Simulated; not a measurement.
Input

```yaml
crystal:
  lattice:
    - [-3.1888065643, 3.2178027737, 1.7018045061]
    - [3.2178027737, -3.1888065643, 1.7018045061]
    - [3.1703643531, 3.1703643531, -1.6486978955]
  atoms:
    - { symbol: Bi, position: [6.69573e-05, 0.9999330427, 1.0] }
    - { symbol: Bi, position: [0.7499330427, 0.2500669573, 0.5] }
hamiltonian:
  xc: revpbe
  pseudopotentials:
    kind: paw
    paw:
      Bi: "pseudopotentials/Bi.paw"
basis:
  ecutwfc: 420
  fft_grid_basis: typed
kpoints:
  mp_grid: { grid: [12, 12, 8], shift: [0, 0, 0] }
magnetization:
  spin_polarized: false
scf:
  occupations: { method: fermi_dirac, width: 0.1 }
  lower_state_search: "off"
output:
  stress: true
```

Output

```
Engine: dft, aarch64-unknown-linux-gnu
Pseudopotentials: kind: paw
Pseudopotential: Bi, paw, valence charge 15, recommended cutoff 420 eV (normal) 
Functional definition: revPBE
  parameter kappa = 1.245
  parameter beta = 0.06672455060314922
  exchange = pbe_x(kappa = kappa, mu = beta*pi^2/3)
  correlation = pbe_c(beta = beta)
Crystal: 2 atoms, lattice volume = 69.438 Å³
Basis set: ecut = 420 eV, 1343 PW (Γ)
Bands: 19, of which v1, the nominal top of the filled ones, is band 15 counted from 1 (14 counted from 0)
Symmetry: 4 space group operations
Space group: C2/c (ITA 15), of the structure as read, at distance tolerance 4.1e-5 Å
k-points: 320 of 1152
Non-local potential: Bi, projectors of the file, l = 0: 2, l = 1: 2, l = 2: 2, l = 3: 2
PAW form: soft (Blöchl's): semilocal exchange-correlation on the pseudo side does not see the compensation charge
PAW frozen core: Bi, regenerated for the run's functional, and the local potential with it (the file was generated under x = pbe(κ = 0.804, μ = 0.2195149727645171), c = pbe(β = 0.06672455060314922))
PAW one-centre angular grid: Bi, 590 points (default); XC on 64 Gauss nodes
Initial density: superposition of atomic densities (neutral atoms: chi_scale 0, normalization atom), corrected by the library's trained network
Initial wavefunctions: pseudopotential atomic-orbital guess
Functional: x = revpbe(κ = 1.245, μ = 0.2195149727645171), c = pbe(β = 0.06672455060314922)
SCF iter   1: F=—  HF=-24815.194619 eV  |F-HF|=—  |Δ(HF+E_count)|=         —  Δρ=1.61e-3  dr2=1.86e-3  ethr=1.77e-3  ⟨swp⟩=6.0  Hψ=29456  notcnv=0
SCF iter   2: F=—  HF=-24815.193370 eV  |F-HF|=—  |Δ(HF+E_count)|=   1.25e-3  Δρ=7.46e-4  dr2=5.13e-4  ethr=6.21e-6  ⟨swp⟩=2.2  Hψ=13203  notcnv=0
SCF iter   3: F=—  HF=-24815.193360 eV  |F-HF|=—  |Δ(HF+E_count)|=   1.04e-5  Δρ=3.10e-4  dr2=1.02e-4  ethr=1.71e-6  ⟨swp⟩=1.9  Hψ=6775  notcnv=0
SCF iter   4: F=—  HF=-24815.193342 eV  |F-HF|=—  |Δ(HF+E_count)|=   1.80e-5  Δρ=5.74e-5  dr2=2.53e-6  ethr=3.39e-7  ⟨swp⟩=2.4  Hψ=9119  notcnv=0
SCF iter   5: F=—  HF=-24815.193348 eV  |F-HF|=—  |Δ(HF+E_count)|=   6.11e-6  Δρ=1.39e-5  dr2=2.05e-7  ethr=8.42e-9  ⟨swp⟩=2.4  Hψ=9574  notcnv=0
SCF iter   6: F=-24815.193348 eV  HF=-24815.193348 eV  |F-HF|=5.87e-9  |Δ(HF+E_count)|=   1.01e-7  Δρ=3.81e-6  dr2=1.08e-8  ethr=3.33e-10  ⟨swp⟩=5.0  Hψ=23414  notcnv=0
SCF 1 converged in 6 iterations: F = -24815.193348 eV  dr2 = 1.08e-8
SCF converged after 6 iterations
Free energy (F): -24815.193348 eV
Harris-Foulkes:  -24815.193348 eV  (|F-HF|=5.87e-9)
Internal energy: -24815.153090 eV  (E = F + TS)
E sigma→0 (E₀):  -24815.173219 eV
Entropy (-TS):   -0.040258 eV (-20.129 meV/atom)
Fermi energy:    10.055640 eV
--- Per-component energies (eV) ---
  E_band       = -210.560518
  E_kinetic    = 602.808415
  E_local      = -3022.895567  (includes V_loc(G=0)·N_el)
  E_nonlocal   = 1119.200922
  E_hartree    = 974.557506
  E_xc         = -302.236872
  E_vxc        = -287.380949  (∫ρ·V_xc dr)
  E_paw        = -21348.286104  (= ΣΔE_a)
  E_vpaw       = -571.411374  (= ΣTr[D̂ρ^β])
  E_aug_tail   = -0.000837  (compensation charges beyond the density's cutoff)
  E_ewald      = -2838.382663
  E_core_change = 0.082111  (= ΣΔE_core)
  E_smearing   = -0.040258  (= −TS)
  E_closure    = -0.000000  (closes the sum)
  Σ components = -24815.193348   (vs F -24815.193348, Δ=0.00e0)
--- Stress (GPa, compression-positive) ---
        0.073465       0.150165      -0.120150
        0.150165       0.073465      -0.120150
       -0.120150      -0.120150       0.080580
  P = ⅓ Tr σ = 0.0758 GPa (0.758 kbar)
```

Launched by

```sh
dft run input.yaml --threads 2 --pin off --max-ram 5120MiB --backend cpu --events-out ev --progress --plain --runs-dir out
```

On 2 threads of Arm Neoverse V2 (shared host) this took about 7.3 s of wall time and 14 s of CPU time.
